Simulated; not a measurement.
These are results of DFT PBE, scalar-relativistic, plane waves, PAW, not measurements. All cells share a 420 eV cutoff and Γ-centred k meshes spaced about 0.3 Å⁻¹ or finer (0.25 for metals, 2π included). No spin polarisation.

These are static total energies at zero pressure.

Compare these two cells of BaAgF3, each relaxed at this level.

1.

```
Ba Ag F
1.0
     4.33153    0.00000    0.00000
    -2.16577    3.75122    0.00000
     0.00000    0.00000    5.75954
Ba Ag F
1 1 3
Cartesian
  0.0000 0.0000 4.6419
  2.1658 1.2504 1.4955
  0.0000 0.0000 1.6986
  2.1658 1.2504 3.8643
  0.0000 2.5008 5.5782
```

2.

```
Ba Ag F
1.0
    -2.93571    5.09013    3.24275
     2.93571   -5.09013    3.24275
     2.93571    5.09013   -3.24275
Ba Ag F
2 2 6
Cartesian
  0.0000 2.5451 3.1207
  2.9357 2.5451 0.1221
  0.0000 5.0901 0.0000
  0.0000 0.0000 0.0000
  0.0000 7.6352 0.8116
  2.9357 -2.5451 2.4312
  1.4679 4.1250 1.6214
  1.4679 6.0553 -1.6214
  1.4679 0.9652 1.6214
  -1.4679 4.1250 1.6214
```

**Question.** Which would you expect to be lower, and how large is the difference?

**Answer.** Cell 1 is lower, by 18 meV/atom. Cell 1 has space group P3m1 (No. 156), 18.7 Å³/atom and a gap of 2.24 eV on its mesh; cell 2 has space group Imma (No. 74), 19.4 Å³/atom and a gap of 1.61 eV. Counting F atoms around Ag and Ba (those within 1.25 times the shortest such distance or 1.15 times the sum of covalent radii, 1.27 where that leaves under three; a plus sign parts nearer from farther groups; the shortest distance is added where it exceeds 1.18 times the sum of covalent radii), cell 1 has Ba 8, Ag 4 and cell 2 has Ba 5+2, Ag 4+2 from 2.4 Å. The denser one is the lower, and pressure would at first widen the difference. Both come from trial cells of a structure search, whose lowest cell (Cmcm, 18.4 Å³/atom) lies 22 meV/atom below the lower of the two.

Kohn–Sham gaps at this level usually fall short of measured ones. With atoms moved at random, cell 1 came back. Cell 2 had no clear such test and can be a saddle point. Some types were kept out of the candidates beforehand, so the set may lack a known form.

Cost: 3 of the runs behind this (PBE cell relaxation; inputs of 5 to 10 atoms) took 2 to 8.4 min of wall time each, on one thread of Intel Xeon Platinum 8375C (Ice Lake). Launch command: `dft run input.yaml --threads 1 --pin off --max-ram 2560MiB --backend cpu --events-out ev --progress --plain --runs-dir out`. The hosts were shared, and the program was a development build.
